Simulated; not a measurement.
Level of theory: DFT PBE, scalar-relativistic, plane waves, PAW. All cells share a 420 eV cutoff and Γ-centred k meshes spaced about 0.3 Å⁻¹ or finer (0.25 for metals, 2π included). These runs have no spin polarisation.

All energies are static (0 K, no zero-point motion).

Two relaxed structures of TiGa₂S₄:

A.

```
Ti Ga S
1.0
     0.00000    5.18479    5.18479
     5.18479    0.00000    5.18479
     5.18479    5.18479    0.00000
Ti Ga S
2 4 8
Direct
  0.50000 0.50000 0.50000
  0.75000 0.75000 0.75000
  0.62500 0.12500 0.12500
  0.12500 0.62500 0.12500
  0.12500 0.12500 0.12500
  0.12500 0.12500 0.62500
  0.88940 0.37020 0.37020
  0.37020 0.37020 0.88940
  0.37020 0.88940 0.37020
  0.37020 0.37020 0.37020
  0.87980 0.36060 0.87980
  0.87980 0.87980 0.36060
  0.87980 0.87980 0.87980
  0.36060 0.87980 0.87980
```

B.

```
Ti Ga S
1.0
     3.53815    0.00000    0.00000
    -1.76908    3.06413    0.00000
     0.00000    0.00000   15.48333
Ti Ga S
1 2 4
Cartesian
  0.0000 0.0000 0.0044
  0.0000 2.0428 6.5046
  0.0000 2.0428 8.9722
  0.0000 0.0000 5.3790
  0.0000 0.0000 10.0977
  1.7691 1.0214 14.1210
  0.0000 2.0428 1.3711
```

Question: Which is lower in energy, and by how much?

Answer: B is lower, by 208 meV/atom. A has the spinel type, space group Fd-3m (No. 227), 19.9 Å³/atom and no gap on its mesh; B has space group P3m1 (No. 156), 24.0 Å³/atom and a gap of 0.42 eV. Counting S atoms around Ga and Ti (those within 1.25 times the shortest such distance or 1.15 times the sum of covalent radii, 1.27 where that leaves under three), A has Ti 4, Ga 6 and B has Ti 6, Ga 3. Both come from trial cells of a structure search.

Weakly bound directions are ill-defined at this level, which has no dispersion term (P3m1), and this can change margins and order among such cells. Kohn–Sham gaps at this level usually fall short of measured ones. Trial moments fell under 0.15 μB along the way in Fd-3m and P3m1; another start might hold them. With atoms moved at random, B came back. A had no clear such test and can be a saddle point.

Cost: 4 of the runs behind this (PBE cell relaxation; inputs of 7 to 14 atoms) took 91 s to 15 min of wall time each, on one thread of AMD EPYC (Zen 3). Launch command: `dft run input.yaml --threads 1 --pin off --max-ram 2560MiB --backend cpu --events-out ev --progress --plain --runs-dir out`. The hosts were shared, and the program was a development build.
